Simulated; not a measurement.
## Ga2SbP3: competing structures

Theory: DFT PBE, scalar-relativistic, plane waves, PAW. Settings: cutoff 420 eV, Γ-centred meshes spaced at most about 0.3 Å⁻¹, and about 0.25 Å⁻¹ or finer for metals (2π included), Gaussian smearing. No spin polarisation.

Formation energies are uncorrected and refer to the elements' standard structures at the same level. The references include black phosphorus.

These are static total energies at zero pressure. The comparison covers the computed candidates alone. These runs have no spin–orbit coupling, which can matter for Sb. The reference form of P is held partly by dispersion forces, which this level lacks.

Invented guesses were relaxed alike, and ends that match in structure were merged. ΔE counts from the first row. Coordination counts P or Sb atoms around Ga (for each partner element, those within 1.25 times its shortest distance or 1.15 times the sum of covalent radii, where it is the nearest in units of that sum or under 1.3; the shortest distance is added where it is long for a bond). The ends were matched against large subsets of the Crystallography Open Database and the Materials Project, so a missing match doesn't prove that a structure is unreported.

```
#              reached from  type and space group  atoms  Å³/atom     coordination  ΔE (meV/atom)  gap on mesh (eV)  in databases
1  Co3SiMo2 type (P6_3/mmc)    P6_3/mmc (No. 194)     12     23.0  Ga 6 from 2.8 Å              0              0.00      no match
2    MgSc3Ru2 type (P4/mmm)      P4/mmm (No. 123)      6     18.2             Ga 9             92              0.00      no match
3     Ce2CoSi3 type (P-6m2)       P-6m2 (No. 187)      6     20.4  Ga 3 from 3.3 Å            188              0.00      no match
4     TbCo3B2 type (P6/mmm)      P6/mmm (No. 191)      6     19.8             Ga 6            251              0.00      no match
5       Ag3AuS2 type (R-3m)        R-3m (No. 166)      6     24.9             Ga 4            597              0.00      no match
```

The lowest: Space group P6_3/mmc (No. 194), hexagonal, a = 5.346 Å, c = 11.136 Å. Around Ga lie 3 P at 2.80 Å, 3 Sb at 3.10 Å and 3 Ga at 3.14 Å; around Sb lie 6 Ga at 3.10 Å and 6 P at 3.32 Å; around P lie 2 P at 2.22 Å, 2 Ga at 2.80 Å, 2 P at 3.12 Å and 2 Sb at 3.32 Å. Its energy over the elements is +0.25 eV/atom. It can't be a ground state, since the elements alone are lower. An observed structure of this formula, if there is one, may be missing.

```xyz
12
Lattice="5.3459 0.0000 0.0000 -2.6729 4.6297 0.0000 0.0000 0.0000 11.1364" Properties=species:S:1:pos:R:3 pbc="T T T"
Ga    2.6729    1.5432    0.2924
Ga    0.0000    3.0865   10.8441
Ga    0.0000    3.0865    5.8606
Ga    2.6729    1.5432    5.2759
Sb    0.0000    0.0000    0.0000
Sb    0.0000    0.0000    5.5682
P     0.0000    1.8039    8.3523
P     1.1107    3.7277    8.3523
P    -1.1107    3.7277    8.3523
P     2.6729    2.8258    2.7841
P     1.5622    0.9019    2.7841
P     3.7837    0.9019    2.7841
```

The second: Space group P4/mmm (No. 123), tetragonal, a = 3.467 Å, c = 9.067 Å. Around Ga lie 4 P at 2.67 Å, 4 P at 2.86 Å, 1 Ga at 2.93 Å, 1 Sb at 3.07 Å and 4 Ga at 3.47 Å; around Sb lie 2 Ga at 3.07 Å, 8 P at 3.18 Å and 4 Sb at 3.47 Å; P on a site of symmetry 4/mmm is surrounded by 2 P at 2.52 Å and 8 Ga at 2.86 Å; P on a site of symmetry 4mm is surrounded by 1 P at 2.52 Å, 4 Ga at 2.67 Å and 4 Sb at 3.18 Å. Counting P or Sb atoms around Ga, the first has Ga 6 from 2.8 Å and the second has Ga 9. The first holds P–P units of three or more atoms (shortest 2.22 Å); in the second the shortest P–P distance is 2.52 Å, near bonding range too. Cells relaxed within their symmetry can be saddle points. Some types were kept out of the candidates beforehand, so the set may lack a known form.
